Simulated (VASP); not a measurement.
# V3O (Pm-3m) in VASP: further runs, part 2 of 2

VASP 6.6.1. The steps go on from the part before.

## (4) Single point, PBE (species swapped into the NbZn3 type (Pm-3m, No. 221))

INCAR reads:

```
SYSTEM = V3O
PREC = Accurate
ENCUT = 520
EDIFF = 1E-7
ISMEAR = 0
SIGMA = 0.1
LREAL = .FALSE.
LASPH = .TRUE.
NELM = 100
ALGO = Normal
ISIF = 2
LWAVE = .FALSE.
LCHARG = .FALSE.
GGA = PE
NBANDS = 30
```

KPOINTS reads:

```
regular mesh
0
G
  12 12 12
  0 0 0
```

POSCAR reads:

```
V3O
1.0
    3.6079838663      0.0000000000      0.0000000000
    0.0000000000      3.6079838663      0.0000000000
    0.0000000000      0.0000000000      3.6079838663
V O
3 1
Direct
    0.5000000000      0.0000000000      0.5000000000
    0.0000000000      0.5000000000      0.5000000000
    0.5000000000      0.5000000000      0.0000000000
    0.0000000000      0.0000000000      0.0000000000
```

Potentials or basis: VASP PAW PBE potentials, release 64 (V_sv, O).

Started as:

```
> cat potpaw_PBE.64/V_sv/POTCAR potpaw_PBE.64/O/POTCAR > POTCAR
> mpirun -np 1 vasp_std > vasp.out
```

OUTCAR:

```text
SYSTEM = V3O
   PREC = Accurate
   ENCUT = 520
   EDIFF = 1E-7
   ISMEAR = 0
   LREAL = .FALSE.
   LASPH = .TRUE.
   NELM = 100
   ISIF = 2
   GGA = PE

 ion  position               nearest neighbor table
   1  0.500  0.000  0.500-   2 2.55   3 2.55   3 2.55   2 2.55   3 2.55   3 2.55   2 2.55   2 2.55

   2  0.000  0.500  0.500-   1 2.55   3 2.55   3 2.55   1 2.55   1 2.55   3 2.55   3 2.55   1 2.55

   3  0.500  0.500  0.000-   1 2.55   2 2.55   1 2.55   2 2.55   1 2.55   1 2.55   2 2.55   2 2.55

   4  0.000  0.000  0.000-

  LATTYP: Found a simple cubic cell.
 ALAT       =     3.6079838663

  Lattice vectors:

 A1 = (   3.6079838663,   0.0000000000,   0.0000000000)
 A2 = (   0.0000000000,   3.6079838663,   0.0000000000)
 A3 = (   0.0000000000,   0.0000000000,   3.6079838663)

Analysis of symmetry for initial positions (statically):
=====================================================================
 Subroutine PRICEL returns:
 Original cell was already a primitive cell.

 Routine SETGRP: Setting up the symmetry group for a
 simple cubic supercell.

 Subroutine GETGRP returns: Found 48 space group operations
 (whereof 48 operations were pure point group operations)
 out of a pool of 48 trial point group operations.

The static configuration has the point symmetry O_h .

Analysis of symmetry for dynamics (positions and initial velocities):
=====================================================================
 Subroutine PRICEL returns:
 Original cell was already a primitive cell.

 Routine SETGRP: Setting up the symmetry group for a
 simple cubic supercell.

 Subroutine GETGRP returns: Found 48 space group operations
 (whereof 48 operations were pure point group operations)
 out of a pool of 48 trial point group operations.

The dynamic configuration has the point symmetry O_h .

 Subroutine INISYM returns: Found 48 space group operations
 (whereof 48 operations are pure point group operations),
[... 120 lines left out ...]
     AMIX_MAG =   1.60;   BMIX_MAG =  1.00
  volume/ion in A,a.u.               =      11.74        79.24
  Fermi-wavevector in a.u.,A,eV,Ry     =   1.613917  3.049860 35.439458  2.604727
  Thomas-Fermi vector in A             =   2.708909
   LORBIT       =      0    0 simple, 1 ext, 2 COOP (PROOUT), +10 PAW based schemes
   GGA     = PE    functional components
   LHFCALC =     F    Hartree Fock is set to
   AEXX    =    0.0000 exact exchange contribution
   IVDW    =     0    specifies the selected vdW correction
   LEPSILON=     F    determine dielectric tensor
   LRPA    =     F    only Hartree local field effects (RPA)
 non-spin polarized calculation
 Gauss-broadening in eV      SIGMA  =   0.10
  energy-cutoff  :      520.00
  volume of cell :       46.97
 maximum number of plane-waves:      1328
 NGX is ok and might be reduce to    28
   NGX = 13   NGY = 13   NGZ = 13

 number of electron      44.9999999 magnetization

 Free energy of the ion-electron system (eV)
  ---------------------------------------------------
  ext. energy  EPLUGINS =         0.00000000
  ---------------------------------------------------
  free energy    TOTEN  =       -31.30024627 eV

  energy without entropy =      -31.27802758  energy(sigma->0) =      -31.28913692

 E-fermi :   9.8635     XC(G=0): -12.8065

 val. band max:        9.8547112058   @ k =   0.3333   0.2500   0.0833
 cond. band min:       9.8638739316   @ k =   0.5000   0.2500   0.0000
 fundamental gap:      0.0091627258
 Fermi energy:         9.8635422991

 k-point     1 :       0.0000    0.0000    0.0000
  band No.  band energies     occupation
      1     -54.1521      2.00000
      2     -53.8411      2.00000
      3     -53.8411      2.00000
      4     -28.3233      2.00000
      5     -28.3233      2.00000
      6     -28.3233      2.00000
[... 781 lines left out ...]
     29      12.0475      0.00000
     30      12.1958      0.00000

 [... further k-points ...]

------------------------ aborting loop because EDIFF is reached ----------------------------------------

  FORCE on cell =-STRESS in cart. coord.  units (eV):
  Direction    XX          YY          ZZ          XY          YZ          ZX
  --------------------------------------------------------------------------------------
  -------------------------------------------------------------------------------------
  Total        0.0589663      0.0589663      0.0589663      0.0000000      0.0000000     -0.0000000
  in kB        2.0115020      2.0115020      2.0115020      0.0000000      0.0000000     -0.0000000
  external PRESSURE =       2.0115020 kB  Pullay stress =       0.0000000 kB

 VOLUME and BASIS-vectors are now :
 -----------------------------------------------------------------------------
  energy-cutoff  :      520.00
  volume of cell :       46.97
      direct lattice vectors                 reciprocal lattice vectors
     3.607983866  0.000000000  0.000000000     0.277163102  0.000000000  0.000000000
     0.000000000  3.607983866  0.000000000     0.000000000  0.277163102  0.000000000
     0.000000000  0.000000000  3.607983866     0.000000000  0.000000000  0.277163102

 POSITION                                       TOTAL-FORCE (eV/Angst)
 -----------------------------------------------------------------------------------
      1.80399      0.00000      1.80399         0.000000      0.000000      0.000000
      0.00000      1.80399      1.80399         0.000000      0.000000      0.000000
      1.80399      1.80399      0.00000         0.000000      0.000000      0.000000
      0.00000      0.00000      0.00000         0.000000      0.000000      0.000000
 -----------------------------------------------------------------------------------
    total drift:                                0.000000      0.000000      0.000000

  FREE ENERGIE OF THE ION-ELECTRON SYSTEM (eV)
  ---------------------------------------------------
  free  energy   TOTEN  =       -31.3002462699 eV

  energy  without entropy=      -31.2780275782  energy(sigma->0) =      -31.28913692
```

stdout:

```text
POSCAR found type information on POSCAR V O
 POSCAR found :  2 types and       4 ions
 scaLAPACK will be used
 LDA part: xc-table for (Slater+PW92), standard interpolation
 POSCAR, INCAR and KPOINTS ok, starting setup
 FFT: planning ... GRIDC
 FFT: planning ... GRID_SOFT
 FFT: planning ... GRID
 WAVECAR not read
 entering main loop
```

Wall time 79 s (1 thread of Intel Xeon Platinum 8488C (Sapphire Rapids), shared host); peak memory 0.22 GiB.

What came out:

```yaml
Free_energy: -31.3002 eV
Pressure: 0.2 GPa
Band_gap_on_the_k_mesh: none (metal or under the smearing width)
```

Caveat: an odd number of electrons without spin polarisation forces a metal; a magnetic or distorted state may lie lower; the run has no spin polarisation; semilocal functionals often make such compounds metallic where correlation or magnetic order opens a gap, which also shifts bond lengths.

## (5) Relaxation of cell and atoms, PBE (species swapped into the NbZn3 type (Pm-3m, No. 221))

INCAR reads:

```
SYSTEM = V3O
ALGO = Normal ; EDIFF = 1E-6
EDIFFG = -0.01 ; ENCUT = 600
GGA = PE ; IBRION = 2
ISIF = 3 ; ISMEAR = 0
LASPH = .True. ; LCHARG = .False.
LREAL = .False. ; LWAVE = .False.
NELM = 80 ; NSW = 100
PREC = Accurate ; SIGMA = 0.1
```

KPOINTS reads:

```
k-points
0
Gamma
  12 12 12
  0 0 0
```

POSCAR reads:

```
V3O
1.0
    3.6115088906      0.0000000000      0.0000000000
    0.0000000000      3.6115088906      0.0000000000
    0.0000000000      0.0000000000      3.6115088906
V O
3 1
Direct
    0.5000000000      0.0000000000      0.5000000000
    0.0000000000      0.5000000000      0.5000000000
    0.5000000000      0.5000000000      0.0000000000
    0.0000000000      0.0000000000      0.0000000000
```

Started as:

```
> cat potpaw_PBE.64/V_sv/POTCAR potpaw_PBE.64/O/POTCAR > POTCAR
> mpirun -np 1 vasp_std > vasp.out
```

Run time: 3 min. Hardware: 1 thread of Intel Xeon Platinum 8488C (Sapphire Rapids), shared host; peak memory 0.24 GiB.

The run converged. Its results:

```
Free energy                            : -31.3013 eV
Relaxed volume                         : 11.75 Å³/atom
Relaxed cell                           : a = 3.609 Å, b = 3.609 Å, c = 3.609 Å, α = 90.00°, β = 90.00°, γ = 90.00°
Space group after relaxing (to 0.05 Å) : Pm-3m (No. 221)
Energy gained by relaxing              : 0.0 meV/atom
Ionic steps                            : 3
Pressure after relaxing                : 0.0 GPa
Band gap on the k mesh                 : none (metal or under the smearing width)
```

Step by step:
```
step  energy change (eV)  largest force (eV/Å)  pressure (GPa)  volume (Å³)
   1              0.0000                0.0000           -0.34        47.10
   2             -0.0001                0.0000            0.22        46.93
   3             -0.0001                0.0000           -0.01        47.01
```

Final structure:
```yaml
crystal:
  lattice:
    - [3.60896, 0.00000, 0.00000]
    - [0.00000, 3.60896, 0.00000]
    - [0.00000, 0.00000, 3.60896]
  atoms:
    - { symbol: V, position: [0.50000, 0.00000, 0.50000] }
    - { symbol: V, position: [0.00000, 0.50000, 0.50000] }
    - { symbol: V, position: [0.50000, 0.50000, 0.00000] }
    - { symbol: O, position: [0.00000, 0.00000, 0.00000] }
```

Levels at points of the mesh, in eV from the Fermi level:
| k point | band 20 | band 21 | band 22 | band 23 | band 24 | band 25 | band 26 | band 27 |
| --- | --- | --- | --- | --- | --- | --- | --- | --- |
| (0.00, 0.00, 0.00) | -2.32 | -2.32 | -2.32 | -1.99 | 1.51 | 1.51 | 1.51 | 2.85 |
| (0.50, 0.00, 0.00) | -0.49 | -0.19 | -0.06 | -0.06 | 0.38 | 0.38 | 0.76 | 1.29 |
| (0.50, 0.50, 0.00) | -1.19 | 0.11 | 0.11 | 0.58 | 0.84 | 0.84 | 1.11 | 1.66 |
| (0.50, 0.50, 0.50) | -1.02 | -0.14 | -0.14 | -0.14 | 1.43 | 1.43 | 1.43 | 1.43 |

Caveat: an odd number of electrons without spin polarisation forces a metal; a magnetic or distorted state may lie lower; the run has no spin polarisation; semilocal functionals often make such compounds metallic where correlation or magnetic order opens a gap, which also shifts bond lengths.

## (6) Single point, PBE, collinear spin, typed start (species swapped into the NbZn3 type (Pm-3m, No. 221))

INCAR reads:

```
PREC = Accurate
ENCUT = 520
EDIFF = 1E-6
ISMEAR = 0
SIGMA = 0.1
LREAL = False
LASPH = True
NELM = 150
ALGO = Normal
ISIF = 2
LWAVE = False
LCHARG = True
ISPIN = 2
MAGMOM = 2 2 2 0
LORBIT = 11
LMAXMIX = 4
GGA = PE
LELF = True
LVHAR = True
NBANDS = 34
```

KPOINTS reads:

```
regular mesh
0
Gamma
  6 6 6
```

POSCAR is that of step 5.

Potentials or basis: VASP PAW PBE potentials, release 64 (V_sv, O).

Started as:

```
> cat potpaw_PBE.64/V_sv/POTCAR potpaw_PBE.64/O/POTCAR > POTCAR
> mpirun -np 1 vasp_std > vasp.out
```

Run time: 47 s. Hardware: 1 thread of Intel Xeon Platinum 8488C (Sapphire Rapids), shared host; peak memory 0.19 GiB.

It converged, with:

```yaml
Free_energy: -31.2710 eV
Pressure: 0.1 GPa
Band_gap_on_the_k_mesh: none (metal or under the smearing width)
Net_moment: 0.00 μB per cell
Valence_electrons_inside_the_program's_atomic_spheres: V 11.72; O 4.81
```

Levels at points of the mesh, in eV from the Fermi level:
Spin up:
```
           k point  band 21  band 22  band 23  band 24  band 25  band 26
(0.00, 0.00, 0.00)    -2.35    -2.35    -2.03     1.47     1.47     1.47
(0.50, 0.00, 0.00)    -0.23    -0.09    -0.09     0.34     0.34     0.73
(0.50, 0.50, 0.00)     0.08     0.08     0.54     0.80     0.80     1.07
(0.50, 0.50, 0.50)    -0.17    -0.17    -0.17     1.37     1.39     1.39
```
Spin down:
```csv
k point,band 21,band 22,band 23,band 24,band 25,band 26
"(0.00, 0.00, 0.00)",-2.35,-2.35,-2.03,1.47,1.47,1.47
"(0.50, 0.00, 0.00)",-0.23,-0.09,-0.09,0.34,0.34,0.73
"(0.50, 0.50, 0.00)",0.08,0.08,0.54,0.80,0.80,1.07
"(0.50, 0.50, 0.50)",-0.17,-0.17,-0.17,1.37,1.39,1.39
```

Caveat: semilocal functionals often make such compounds metallic where correlation or magnetic order opens a gap, which also shifts bond lengths.

## (7) Overview

| task | spin | cell | k mesh | cutoff (eV) | gap on the mesh (eV) | pressure (GPa) | moment (μB) | relaxed volume (Å³/atom) |
| --- | --- | --- | --- | --- | --- | --- | --- | --- |
| relaxation of cell and atoms | collinear, typed start | relaxed from: species swapped into the NbZn3 type (Pm-3m, No. 221) | 6 × 6 × 6 | 600 | none | -0.1 | 0.00 | 11.78 |
| single point | collinear, typed start | species swapped into the NbZn3 type (Pm-3m, No. 221) | 6 × 6 × 6 | 520 | none | 0.1 | 0.00 | - |
| single point | off | species swapped into the NbZn3 type (Pm-3m, No. 221) | 12 × 12 × 12 | 520 | none | 0.2 | - | - |
| relaxation of cell and atoms | off | relaxed from: species swapped into the NbZn3 type (Pm-3m, No. 221) | 12 × 12 × 12 | 600 | none | 0.0 | - | 11.75 |

Alike in all rows: level PBE; potentials or basis VASP PAW PBE potentials, release 64 (V_sv, O); smearing gaussian 0.1 eV.

Caveats: semilocal functionals often make such compounds metallic where correlation or magnetic order opens a gap, which also shifts bond lengths; an odd number of electrons without spin polarisation forces a metal (some runs); a magnetic or distorted state may lie lower (some runs).

Absolute energies hang on the potentials; compare differences alone.
